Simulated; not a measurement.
Method: DFT PBE, scalar-relativistic, plane waves, PAW. All cells share a 420 eV cutoff and Γ-centred k meshes spaced at most about 0.3 Å⁻¹ (about 0.25 or finer for metals, 2π included). No spin polarisation.

These are static total energies at zero pressure.

Two forms of Ge2Bi2S were relaxed alike.

A.

```
CELL_PARAMETERS angstrom
4.52092 0.00000 0.00000
-2.26046 3.91523 0.00000
0.00000 0.00000 9.25675
ATOMIC_POSITIONS crystal
Ge 0.00000 0.00000 0.25817
Ge 0.00000 0.00000 0.74183
Bi 0.33333 0.66667 0.87255
Bi 0.66667 0.33333 0.12745
S 0.00000 0.00000 0.50000
```

B.

```
CELL_PARAMETERS angstrom
5.55232 0.00000 0.00000
0.00000 5.55232 0.00000
0.00000 0.00000 5.15134
ATOMIC_POSITIONS crystal
Ge 0.50000 0.00000 0.50000
Ge 0.00000 0.50000 0.50000
Bi 0.50000 0.50000 0.00000
Bi 0.00000 0.00000 0.50000
S 0.00000 0.00000 0.00000
```

Question: Which would you expect to be lower, and how large is the difference?

Answer: A is lower, by 0.62 eV/atom. A has space group P-3m1 (No. 164), 32.8 Å³/atom and no gap on its mesh; B has space group P4/mmm (No. 123), 31.8 Å³/atom and no gap. The shortest distance is 2.24 Å (Ge–S) in A and 2.58 Å (Bi–S) in B. The lower one is the more open, so pressure narrows the difference. Even the lower one lies +0.18 eV/atom against the reference forms of the elements (uncorrected), so neither is stable at this level. In A, around Ge lie 1 S at 2.24 Å and 3 Bi at 2.88 Å; Bi is surrounded by 3 Ge at 2.88 Å and 3 Bi at 3.52 Å; S has 2 Ge at 2.24 Å. In B, Ge is surrounded by 2 Bi at 2.78 Å, 4 Bi at 3.79 Å and 4 S at 3.79 Å; around Bi on its first site lie 8 Ge at 3.79 Å and 4 S at 3.93 Å (long contacts); S has 2 Bi at 2.58 Å, 8 Ge at 3.79 Å and 4 Bi at 3.93 Å; 1 more site not described. Both come from invented guesses. The lowest form computed isn't among them: it has space group P-3m1 (No. 164), 25.2 Å³/atom and lies 78 meV/atom below the best shown.

Spin–orbit coupling, which can matter for Bi, is left out. Cells relaxed within their symmetry can be saddle points. Some candidate types were left out of the draw beforehand, so a known form may be missing.
